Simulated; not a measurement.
Kick test of a cell of HfH3Cl

It was reached by relaxing an invented guess, and it needn't be the stable form of this composition.

Computed with DFT PBE, scalar-relativistic, plane waves, PAW. Plane waves to 420 eV, a k mesh through Γ of 8×8×6 on the computed 5-atom cell and Gaussian smearing (0.02 eV); no spin polarisation.

The cell below (5 atoms, space group P4mm (No. 99)) is relaxed within its symmetry.

```
Hf H Cl
1.0
     3.50309    0.00000    0.00000
     0.00000    3.50309    0.00000
     0.00000    0.00000    4.22428
Hf H Cl
1 3 1
Direct
  0.50000 0.50000 0.65932
  0.00000 0.50000 0.45432
  0.50000 0.00000 0.45432
  0.50000 0.50000 0.17943
  0.00000 0.00000 0.94281
```

For the test a repeat of it with 10 atoms (edges 3.50, 4.22, 7.01 Å) was strained at random (σ = 1.5 % a component), the atoms were moved at random (σ = 0.05 Å), and all was relaxed again on a coarse 4×4×2 mesh (in the run’s order of axes) with 0.10 eV smearing, with no symmetry imposed.

Spin–orbit coupling, which can matter for Hf, is left out.

Q: What happens?

A: It doesn't return. The energy falls by 18 meV/atom on that mesh, the volume changes by 15.9 %, and the end has space group P4mm (No. 99) at a loose tolerance. Relaxed again on an 8×8×6 mesh with 0.02 eV smearing, the new structure lies 15 meV/atom below the first (mesh in the axes of the run's cell; the cell below is made exact in the group named). Space group P4mm (No. 99), tetragonal, a = 3.375 Å, c = 5.296 Å. Hf has 1 H at 1.79 Å, 4 H at 1.92 Å and 4 Cl at 2.78 Å; H on a site of symmetry 2mm is surrounded by 2 H at 1.90 Å, 2 Hf at 1.92 Å, 4 H at 2.39 Å and 2 Cl at 2.90 Å; around H on a site of symmetry 4mm lie 1 Hf at 1.79 Å, 4 H at 1.90 Å and 4 Cl at 3.16 Å; around Cl lie 4 Hf at 2.78 Å, 4 H at 2.90 Å and 4 H at 3.16 Å.

```
Hf H Cl
1.0
     3.37536    0.00000    0.00000
     0.00000    3.37536    0.00000
     0.00000    0.00000    5.29621
Hf H Cl
1 3 1
Direct
  0.00000 0.00000 0.62127
  0.50000 0.00000 0.44725
  0.00000 0.50000 0.44725
  0.00000 0.00000 0.28289
  0.50000 0.50000 0.89153
```

Wall-clock times, where recorded: PBE single point (10 atoms), 3.8 s; PBE cell relaxation (3 runs, 5 to 10 atoms), 23 to 70 s each. They ran on one thread of Intel Xeon 6975P-C (Granite Rapids). Launch command: `dft run input.yaml --threads 1 --pin off --max-ram 2560MiB --backend cpu --events-out ev --progress --plain --runs-dir out`. The times give a sense of scale, and aren't a controlled comparison. The hosts were shared, so the times are rough. The program was a development build.
